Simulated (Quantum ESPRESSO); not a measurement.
# NbW (Fm-3m) in Quantum ESPRESSO: reference runs

Aim: a first look at NbW with PBE, on the cell as given and on a disturbed one, then over a range of volumes.

All numbers are computed with Quantum ESPRESSO 7.5; they aren't measurements. Logs are shortened: lines on timing, memory, paths and dates and some standing lists are left out, and cuts for length are marked.

## (1) The crystal as given

It takes space group Fm-3m (No. 225, cubic). Conventional cell: a = 5.359 Å, b = 5.359 Å, c = 5.359 Å, α = 90.00°, β = 90.00°, γ = 90.00°. Around Nb (site symmetry m-3m) lie 6 W at 2.68 Å. W (site symmetry m-3m) has 6 Nb at 2.68 Å as nearest neighbours.

The cell was built by a generator and needn't be a form met in nature.

## (2) Single point, PBE

The input, pw.in:

```
&CONTROL
  calculation = 'scf'
  prefix = 'pwscf'
  outdir = './tmp'
  pseudo_dir = './pseudo'
  tprnfor = .true.
  tstress = .true.
  disk_io = 'nowf'
/
&SYSTEM
  ibrav = 0
  nat = 2
  ntyp = 2
  ecutwfc = 55
  ecutrho = 440
  nbnd = 21
  occupations = 'smearing'
  smearing = 'fd'
  degauss = 0.00367493
/
&ELECTRONS
  conv_thr = 4d-10
  electron_maxstep = 120
  mixing_beta = 0.5
/
ATOMIC_SPECIES
Nb    92.9064 Nb.pbe-spn-kjpaw_psl.0.3.0.UPF
W    183.8400 W_pbe_v1.2.uspp.F.UPF
CELL_PARAMETERS angstrom
   0.0000000000    2.6793400000    2.6793400000
   2.6793400000    0.0000000000    2.6793400000
   2.6793400000    2.6793400000    0.0000000000
ATOMIC_POSITIONS crystal
Nb     0.0000000000    0.0000000000    0.0000000000
W      0.5000000000    0.5000000000    0.5000000000
K_POINTS automatic
9 9 9 0 0 0
```

Potentials or basis: SSSP 1.3 efficiency PBE.

Run with:

```console
> OMP_NUM_THREADS=1 pw.x -in pw.in > pw.out
```

pw.out:

```text
This program is part of the open-source Quantum ESPRESSO suite
     for quantum simulation of materials; please cite
         "P. Giannozzi et al., J. Phys.:Condens. Matter 21 395502 (2009);
         "P. Giannozzi et al., J. Phys.:Condens. Matter 29 465901 (2017);
         "P. Giannozzi et al., J. Chem. Phys. 152 154105 (2020);
     in publications or presentations arising from this work. More details at

     file Nb.pbe-spn-kjpaw_psl.0.3.0.UPF: wavefunction(s)  4S 4P renormalized
     Message from routine setup:
     using ibrav=0 with symmetry is DISCOURAGED, use correct ibrav instead

     G-vector sticks info
     --------------------
     sticks:   dense  smooth     PW     G-vecs:    dense   smooth      PW
     Sum        1555     769    241                40533    14331    2421

     Using Slab Decomposition

     bravais-lattice index     =            0
     lattice parameter (alat)  =       7.1605  a.u.
     unit-cell volume          =     259.6032 (a.u.)^3
     number of atoms/cell      =            2
     number of atomic types    =            2
     number of electrons       =        27.00
     number of Kohn-Sham states=           21
     kinetic-energy cutoff     =      55.0000  Ry
     charge density cutoff     =     440.0000  Ry
     scf convergence threshold =      4.0E-10
     mixing beta               =       0.5000
     number of iterations used =            8  plain     mixing
     Exchange-correlation= SLA  PW   PBE  PBE
                           (   1   4   3   4   0   0   0)

     celldm(1)=   7.160473  celldm(2)=   0.000000  celldm(3)=   0.000000
     celldm(4)=   0.000000  celldm(5)=   0.000000  celldm(6)=   0.000000

     crystal axes: (cart. coord. in units of alat)
               a(1) = (   0.000000   0.707107   0.707107 )
               a(2) = (   0.707107   0.000000   0.707107 )
               a(3) = (   0.707107   0.707107   0.000000 )

     reciprocal axes: (cart. coord. in units 2 pi/alat)
               b(1) = ( -0.707107  0.707107  0.707107 )
               b(2) = (  0.707107 -0.707107  0.707107 )
               b(3) = (  0.707107  0.707107 -0.707107 )

     PseudoPot. # 1 for Nb read from file:
     Nb.pbe-spn-kjpaw_psl.0.3.0.UPF
     Pseudo is Projector augmented-wave + core cor, Zval = 13.0
     Generated using "atomic" code by A. Dal Corso  v.5.0.99 svn rev. 10869
     Shape of augmentation charge: PSQ
     Using radial grid of 1227 points,  6 beta functions with:
                l(1) =   0
                l(2) =   0
                l(3) =   1
                l(4) =   1
                l(5) =   2
                l(6) =   2
     Q(r) pseudized with 0 coefficients

     PseudoPot. # 2 for W  read from file:
     W_pbe_v1.2.uspp.F.UPF
     Pseudo is Ultrasoft + core correction, Zval = 14.0
     Generated by new atomic code, or converted to UPF format
     Using radial grid of  923 points,  8 beta functions with:
                l(1) =   0
                l(2) =   0
                l(3) =   0
                l(4) =   1
                l(5) =   1
                l(6) =   2
                l(7) =   2
                l(8) =   3
     Q(r) pseudized with  6 coefficients,  rinner =    1.350   1.350   1.350
                                                       1.350   1.350   1.350
                                                       1.350

     atomic species   valence    mass     pseudopotential
     Nb               13.00    92.90640     Nb( 1.00)
     W                14.00   183.84000     W ( 1.00)

     48 Sym. Ops., with inversion, found

   Cartesian axes

     site n.     atom                  positions (alat units)
         1        Nb     tau(   1) = (   0.0000000   0.0000000   0.0000000  )
         2        W      tau(   2) = (   0.7071068   0.7071068   0.7071068  )

     number of k points=    35  Fermi-Dirac smearing, width (Ry)=  0.0037
                       cart. coord. in units 2pi/alat
        k(    1) = (   0.0000000   0.0000000   0.0000000), wk =   0.0027435
        k(    2) = (   0.0785674   0.0785674  -0.0785674), wk =   0.0219479
        k(    3) = (   0.1571348   0.1571348  -0.1571348), wk =   0.0219479
        k(    4) = (   0.2357023   0.2357023  -0.2357023), wk =   0.0219479
        k(    5) = (   0.3142697   0.3142697  -0.3142697), wk =   0.0219479
        k(    6) = (   0.1571348   0.0000000  -0.0000000), wk =   0.0164609
[... 27 lines left out ...]
        k(   34) = (  -0.0000000  -0.4714045   0.6285394), wk =   0.0658436
        k(   35) = (  -0.0785674  -0.3928371   0.7071068), wk =   0.0658436

     Dense  grid:    40533 G-vectors     FFT dimensions: (  48,  48,  48)

     Smooth grid:    14331 G-vectors     FFT dimensions: (  36,  36,  36)

     Initial potential from superposition of free atoms

     starting charge      26.8975, renormalised to      27.0000

     negative rho (up, down):  6.249E-02 0.000E+00
     Starting wfcs are   23 randomized atomic wfcs

     Self-consistent Calculation

     iteration #  1     ecut=    55.00 Ry     beta= 0.50
     Davidson diagonalization with overlap
     ethr =  1.00E-02,  avg # of iterations =  2.8

     negative rho (up, down):  6.418E-02 0.000E+00

     total energy              =    -493.10604148 Ry
     estimated scf accuracy    <       0.32219283 Ry

     iteration #  2     ecut=    55.00 Ry     beta= 0.50
     Davidson diagonalization with overlap
     ethr =  1.19E-03,  avg # of iterations =  2.3

     negative rho (up, down):  6.390E-02 0.000E+00

     total energy              =    -493.10637087 Ry
     estimated scf accuracy    <       0.84347397 Ry

     iteration #  3     ecut=    55.00 Ry     beta= 0.50
     Davidson diagonalization with overlap
     ethr =  1.19E-03,  avg # of iterations =  2.2

     negative rho (up, down):  6.519E-02 0.000E+00

     total energy              =    -493.23432958 Ry
     estimated scf accuracy    <       0.01718733 Ry

     iteration #  4     ecut=    55.00 Ry     beta= 0.50
     Davidson diagonalization with overlap
     ethr =  6.37E-05,  avg # of iterations =  3.2

     negative rho (up, down):  6.561E-02 0.000E+00

     total energy              =    -493.23675055 Ry
     estimated scf accuracy    <       0.00049805 Ry

     iteration #  5     ecut=    55.00 Ry     beta= 0.50
     Davidson diagonalization with overlap
     ethr =  1.84E-06,  avg # of iterations =  4.0

     negative rho (up, down):  6.559E-02 0.000E+00

     total energy              =    -493.23684794 Ry
     estimated scf accuracy    <       0.00015319 Ry
[... 10 lines left out ...]
     iteration #  7     ecut=    55.00 Ry     beta= 0.50
     Davidson diagonalization with overlap
     ethr =  4.25E-08,  avg # of iterations =  2.0

     negative rho (up, down):  6.542E-02 0.000E+00

     total energy              =    -493.23688512 Ry
     estimated scf accuracy    <       0.00000021 Ry

     iteration #  8     ecut=    55.00 Ry     beta= 0.50
     Davidson diagonalization with overlap
     ethr =  7.94E-10,  avg # of iterations =  3.9

     negative rho (up, down):  6.541E-02 0.000E+00

     total energy              =    -493.23688521 Ry
     estimated scf accuracy    <       0.00000002 Ry

     iteration #  9     ecut=    55.00 Ry     beta= 0.50
     Davidson diagonalization with overlap
     ethr =  5.94E-11,  avg # of iterations =  2.4

     negative rho (up, down):  6.540E-02 0.000E+00

     total energy              =    -493.23688522 Ry
     estimated scf accuracy    <          7.8E-09 Ry

     iteration # 10     ecut=    55.00 Ry     beta= 0.50
     Davidson diagonalization with overlap
     ethr =  2.89E-11,  avg # of iterations =  2.0

     negative rho (up, down):  6.540E-02 0.000E+00

     End of self-consistent calculation

          k = 0.0000 0.0000 0.0000 (  1807 PWs)   bands (ev):

   -56.3873 -37.2638 -20.6400 -20.6400 -20.6400 -13.3094 -13.3094 -13.3094
    10.3276  13.8421  13.8421  14.2242  14.2242  14.2242  22.2495  22.2495
    22.2495  24.7942  24.8711  24.8711  29.0716

          k = 0.0786 0.0786-0.0786 (  1799 PWs)   bands (ev):

   -56.3871 -37.2636 -20.6418 -20.6391 -20.6391 -13.3297 -13.3192 -13.3192
    10.6123  14.0309  14.0309  14.2133  14.4106  14.4106  21.8732  21.9863
    21.9863  23.9071  23.9071  25.2878  27.8505

          k = 0.1571 0.1571-0.1571 (  1799 PWs)   bands (ev):

   -56.3864 -37.2632 -20.6464 -20.6369 -20.6369 -13.3807 -13.3439 -13.3439
    11.4224  14.2295  14.5846  14.5846  14.9543  14.9543  20.9268  21.2218
    21.2218  22.1315  22.1315  25.2737  26.7416

          k = 0.2357 0.2357-0.2357 (  1820 PWs)   bands (ev):

   -56.3857 -37.2627 -20.6516 -20.6343 -20.6343 -13.4379 -13.3720 -13.3720
    12.5946  14.3281  15.4578  15.4578  15.7972  15.7972  19.8593  20.0391
    20.0391  20.3890  20.3890  22.7386  28.6126

          k = 0.3143 0.3143-0.3143 (  1790 PWs)   bands (ev):

   -56.3852 -37.2623 -20.6550 -20.6326 -20.6326 -13.4748 -13.3902 -13.3902
    13.6926  14.4056  16.4663  16.4663  16.7484  16.7484  18.6476  18.6476
    19.1446  19.1446  19.1877  20.9032  30.2561

          k = 0.1571 0.0000-0.0000 (  1812 PWs)   bands (ev):

   -56.3870 -37.2635 -20.6443 -20.6443 -20.6336 -13.3524 -13.3119 -13.3119
    10.6911  13.9386  13.9880  14.2469  14.5885  14.5885  21.6833  21.6833
    22.2893  22.7208  24.8413  25.4475  28.5735

          k = 0.2357 0.0786-0.0786 (  1799 PWs)   bands (ev):

   -56.3864 -37.2629 -20.6492 -20.6468 -20.6321 -13.3919 -13.3279 -13.3234
    11.2842  13.8747  14.2151  14.8205  15.0484  15.1233  20.8685  20.9831
    21.0757  22.0503  23.7752  26.3274  26.8626

          k = 0.3143 0.1571-0.1571 (  1811 PWs)   bands (ev):

   -56.3857 -37.2622 -20.6545 -20.6453 -20.6349 -13.4286 -13.3603 -13.3483
    12.2943  13.9743  14.8383  15.6417  15.7125  15.9641  19.2943  19.9447
    20.0103  21.3062  21.9173  24.0168  28.2606
[... 133 lines left out ...]
          k =-0.0786-0.3928 0.5500 (  1783 PWs)   bands (ev):

   -56.3846 -37.2584 -20.6968 -20.6774 -20.6394 -13.4230 -13.3661 -13.3483
    13.8893  14.4937  14.9012  15.4011  16.8709  17.7847  18.0184  18.9689
    20.3782  20.4247  20.8713  21.9561  26.7968

          k =-0.0000-0.3143 0.4714 (  1792 PWs)   bands (ev):

   -56.3848 -37.2595 -20.6879 -20.6661 -20.6366 -13.4343 -13.3839 -13.3339
    13.5336  14.1338  15.1355  16.1985  16.9309  16.9349  17.8435  19.0928
    19.7086  20.0795  20.9742  23.7853  26.7689

          k =-0.0786-0.5500 0.7071 (  1771 PWs)   bands (ev):

   -56.3845 -37.2567 -20.7164 -20.6826 -20.6604 -13.3669 -13.3538 -13.3284
    12.9988  13.7418  15.1069  15.4964  16.2642  18.6277  19.1764  19.2532
    19.7642  21.2056  22.1053  22.7660  25.6396

          k =-0.0000-0.4714 0.6285 (  1779 PWs)   bands (ev):

   -56.3845 -37.2570 -20.7150 -20.6854 -20.6483 -13.3945 -13.3459 -13.3417
    13.4224  14.2718  15.1510  15.3350  15.8744  18.3846  19.4053  19.4284
    20.0768  20.8918  21.3397  21.6742  26.1685

          k =-0.0786-0.3928 0.7071 (  1788 PWs)   bands (ev):

   -56.3845 -37.2575 -20.7018 -20.6976 -20.6385 -13.4141 -13.3506 -13.3373
    13.9500  14.1739  14.7515  15.1440  16.8002  18.0679  18.5465  19.2802
    20.3262  20.8261  21.0590  21.9611  26.2399

     the Fermi energy is    17.2782 ev

!    total energy              =    -493.23688522 Ry
     estimated scf accuracy    <          1.2E-10 Ry
     smearing contrib. (-TS)   =      -0.00069097 Ry
     internal energy E=F+TS    =    -493.23619425 Ry

     The total energy is F=E-TS. E is the sum of the following terms:
     one-electron contribution =     -48.11064823 Ry
     hartree contribution      =      37.88019663 Ry
     xc contribution           =     -70.08699925 Ry
     ewald contribution        =    -204.42899182 Ry
     one-center paw contrib.   =    -208.48975158 Ry

     convergence has been achieved in  10 iterations

     negative rho (up, down):  6.540E-02 0.000E+00

     Forces acting on atoms (cartesian axes, Ry/au):

     atom    1 type  1   force =    -0.00000000    0.00000000    0.00000000
     atom    2 type  2   force =     0.00000000   -0.00000000   -0.00000000

     Total force =     0.000000     Total SCF correction =     0.000000

     Computing stress (Cartesian axis) and pressure

     negative rho (up, down):  6.540E-02 0.000E+00
          total   stress  (Ry/bohr**3)                   (kbar)     P=       -0.25
  -0.00000173   0.00000000   0.00000000           -0.25        0.00        0.00
   0.00000000  -0.00000173   0.00000000            0.00       -0.25        0.00
   0.00000000   0.00000000  -0.00000173            0.00        0.00       -0.25

=------------------------------------------------------------------------------=
   JOB DONE.
=------------------------------------------------------------------------------=
```

Wall time 34 s (1 thread of Arm Neoverse V2, shared host); peak memory 0.33 GiB.

What came out:

| Quantity | Value |
| --- | --- |
| Free energy | -6710.8297 eV |
| Pressure | 0.0 GPa |
| Band gap on the k mesh | none (metal or under the smearing width) |

[end of part 1 of 3]
